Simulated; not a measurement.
The elements of this relaxed trial crystal are hidden behind letters.

```
lattice vectors (Å)
   4.3052    0.0000    0.0000
   0.0000    4.3052    0.0000
   0.0000    0.0000   18.2407
fractional positions
X 0.5000 0.5000 0.5000
Z 0.0000 0.0000 0.0000
Z 0.5000 0.5000 0.1648
Z 0.0000 0.0000 0.3291
Z 0.0000 0.0000 0.6709
Z 0.5000 0.5000 0.8352
Q 0.0000 0.0000 0.1657
Q 0.5000 0.5000 0.3270
Q 0.0000 0.0000 0.5000
Q 0.5000 0.5000 0.6730
Q 0.0000 0.0000 0.8343
Q 0.5000 0.5000 0.0000
```

These are results of DFT PBE, scalar-relativistic, plane waves, PAW, not measurements. Cutoff 420 eV, Γ-centred 10×10×2 mesh (12-atom cell), Gaussian smearing of 0.10 eV, no spin polarisation.

| Quantity | Value |
| --- | --- |
| Space group | P4/mmm (No. 123) |
| Conventional cell | a = 4.305 Å, c = 18.241 Å |
| Volume per atom | 28.17 Å³ |
| Density | 6.13 g/cm³ |
| Energy over the elements | −0.09 eV/atom |
| Gap on the 10×10×2 mesh of the 12-atom cell | 0 eV (the bands meet within 0.015 eV) |

Energies are uncorrected and count from the elements' standard states at the same level.

**Question.** X is a p-block element of period 5, Z is a p-block element of period 4 and Q is a p-block element of period 5. Which elements are they?

**Answer.** X = Sn, Z = Ge, Q = Te, so the formula is SnGe5Te6. Density times volume gives a mean mass of 6.13 × 28.17/1.6605 = 104.0 u per atom, and this set has 104.0 u. Around Sn lie 6 Te at 3.04–3.16 Å; around Ge on a site of symmetry 4/mmm lie 6 Te at 3.02–3.04 Å; Te on a site of symmetry 4mm has 6 Ge at 2.98–3.04 Å; 5 more sites not described. Other sets within the hints have nearly the same mass, so mass alone doesn't settle it; this one was computed.

Spin–orbit coupling, which can matter for Te, is left out. The zero gap may come from the functional, which often closes small gaps. A structure relaxed within its symmetry needn't be a true minimum.

Wall times with 12 atoms in the input, where recorded: PBE single point, 1.9 s; PBE cell relaxation (2 runs), 41 to 42 s each. They ran on 4 threads of Intel Xeon 6975P-C (Granite Rapids). Launch command: `dft run input.yaml --threads 4 --pin off --max-ram 8192MiB --backend cpu --events-out ev --progress --plain --runs-dir out`. Each time covers all that its run computed. The hosts were shared, and the program was a development build.
